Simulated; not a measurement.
**Energy, volume and coordination in Te4W**

These are results of DFT PBE, scalar-relativistic, plane waves, PAW, not measurements. All cells share a 420 eV cutoff and Γ-centred k meshes spaced about 0.3 Å⁻¹ or finer (0.25 for metals, 2π included). No spin polarisation.

These are static total energies at zero pressure. Rows are sorted by volume; energies count from the lowest form computed. Coordination counts Te atoms around W (those within 1.25 times the shortest such distance or 1.15 times the sum of covalent radii).

| row | form | source | atoms | coordination | V (Å³/atom) | gap on mesh (eV) | ΔE (meV/atom) |
| --- | --- | --- | --- | --- | --- | --- | --- |
| 1 | Cmmm | invented | 5 | W 6 | 29.8 | 0 | ? |
| 2 | Immm | invented | 5 | W 6 | 30.0 | 0 | 122 |
| 3 | P4/mcc | invented | 10 | W 8 | 30.6 | 0 | 0 |
| 4 | Ccce | invented | 10 | W 8 | 32.0 | 0 | 9 |
| 5 | P2_1/m | invented | 10 | W 6 | 34.2 | 0 | 8 |

The cell of row 1:

```
CELL_PARAMETERS angstrom
4.62158 -4.73179 0.00000
4.62158 4.73179 0.00000
0.00000 0.00000 3.41104
ATOMIC_POSITIONS crystal
Te 0.71556 0.28444 0.00000
Te 0.22851 0.22851 0.50000
Te 0.77149 0.77149 0.50000
Te 0.28444 0.71556 0.00000
W 0.00000 0.00000 0.00000
```

Question: How far above the lowest form does the open row lie?

Answer: 141 meV/atom, which puts it above row 2, the highest in the table. Counting Te atoms around W, row 1 has W 6 and the lowest form (row 3) has W 8.

An observed structure of this formula, if there is one, may be missing.

The k mesh leaves some 4 meV/atom of noise in the energy of each metallic cell. Weakly bound directions are ill-defined at this level, which has no dispersion term (P2_1/m, Ccce, Cmmm), and this can change margins and order among such cells. These runs have no spin–orbit coupling, which can matter for Te and W. The zero gap of Ccce may come from the functional, which often closes small gaps, or the cell may be a true semimetal. Cells relaxed within their symmetry can be saddle points. Some candidate types were left out of the draw beforehand, so a known form may be missing.

Cost: 10 of the runs behind this (PBE cell relaxation; inputs of 5 to 10 atoms) took 51 s to 25 min of wall time each (median 3.2 min), on one thread of Intel Xeon at 2.7 GHz. Launch command: `dft run input.yaml --threads 1 --pin off --max-ram 2560MiB --backend cpu --events-out ev --progress --plain --runs-dir out`. The hosts were shared, and the program was a development build.
